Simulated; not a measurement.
Ti3AlN4: competing structures

These are results of DFT PBE, scalar-relativistic, plane waves, PAW, not measurements. Settings: cutoff 420 eV, Γ-centred meshes spaced at most about 0.3 Å⁻¹, and about 0.25 Å⁻¹ or finer for metals (2π included), Gaussian smearing. No spin polarisation.

Energies over the elements count from the elements' standard structures at the same level (N₂ as a molecule), with no fitted energy shifts.

All energies are static (0 K, no zero-point motion). Larger cells and other orderings weren't all tried, so the list isn't exhaustive.

Invented guesses were relaxed alike, and ends that match in structure were merged. ΔE counts from the first row. Coordination counts N atoms around Al and Ti (those within 1.25 times the shortest such distance or 1.15 times the sum of covalent radii). The ends were matched against large subsets of the Crystallography Open Database and the Materials Project, so a missing match doesn't prove that a structure is unreported.

| # | reached from | type and space group | atoms | Å³/atom | coordination | ΔE (meV/atom) | gap on mesh (eV) | in databases |
| --- | --- | --- | --- | --- | --- | --- | --- | --- |
| 1 | Ti and Al ordered on rock salt sites | P4/mmm (No. 123) | 8 | 9.4 | Ti 6, Al 6 | 0 | 0.00 | no match |
| 2 | Ti and Al ordered on rock salt sites | I4/mmm (No. 139) | 8 | 9.4 | Ti 6, Al 6 | 25 | 0.00 | no match |
| 3 | Ti and Al ordered on zinc blende sites | P-43m (No. 215) | 8 | 11.8 | Ti 4, Al 4 | 271 | 0.00 | no match |

The lowest: Space group P4/mmm (No. 123), tetragonal, a = 2.974 Å, c = 8.463 Å. Around Ti on a site of symmetry 4/mmm lie 6 N at 2.10–2.20 Å and 12 Ti at 2.94–2.97 Å; Ti on a site of symmetry 4mm is surrounded by 6 N at 2.05–2.18 Å, 8 Ti at 2.94–2.97 Å and 4 Al at 3.03 Å; Al has 6 N at 2.03–2.10 Å, 4 Al at 2.97 Å and 8 Ti at 3.03 Å; N on a site of symmetry 4mm is surrounded by 1 Al at 2.03 Å and 5 Ti at 2.11–2.20 Å; N on a site of symmetry 4/mmm has 4 Al at 2.10 Å and 2 Ti at 2.18 Å; 1 more site not described. Its energy over the elements is −1.54 eV/atom. Whether it is stable depends on the other phases of the system, which aren't compared here. An observed structure of this formula, if there is one, may be missing.

```xyz
8
Lattice="2.9737 0.0000 0.0000 0.0000 2.9737 0.0000 0.0000 0.0000 8.4631" Properties=species:S:1:pos:R:3 pbc="T T T"
Ti    0.0000    0.0000    0.0000
Ti    1.4868    1.4868    2.0541
Ti    1.4868    1.4868    6.4091
Al    0.0000    0.0000    4.2316
N     0.0000    0.0000    2.1972
N     1.4868    1.4868    4.2316
N     0.0000    0.0000    6.2659
N     1.4868    1.4868    0.0000
```

The second: Space group I4/mmm (No. 139), tetragonal, a = 4.212 Å, c = 8.441 Å. Ti on a site of symmetry -4m2 has 6 N at 2.11 Å, 8 Ti at 2.98 Å and 4 Al at 2.98 Å; Ti on a site of symmetry 4/mmm has 6 N at 2.11–2.23 Å, 4 Al at 2.98 Å and 8 Ti at 2.98 Å; Al is surrounded by 6 N at 1.99–2.11 Å and 12 Ti at 2.98 Å; N on a site of symmetry mmm is surrounded by 2 Al at 2.11 Å and 4 Ti at 2.11 Å; 1 more site not described. Counting N atoms around Al and Ti, the first and the second both have Ti 6, Al 6. Cells relaxed within their symmetry can be saddle points.

```
CELL_PARAMETERS angstrom
-2.10613 2.10613 4.22044
2.10613 -2.10613 4.22044
2.10613 2.10613 -4.22044
ATOMIC_POSITIONS crystal
Ti 0.25000 0.75000 0.50000
Ti 0.00000 0.00000 0.00000
Ti 0.75000 0.25000 0.50000
Al 0.50000 0.50000 0.00000
N 0.00000 0.50000 0.50000
N 0.73555 0.73555 0.00000
N 0.50000 0.00000 0.50000
N 0.26445 0.26445 0.00000
```

Some candidate types were left out of the draw beforehand, so a known form may be missing.
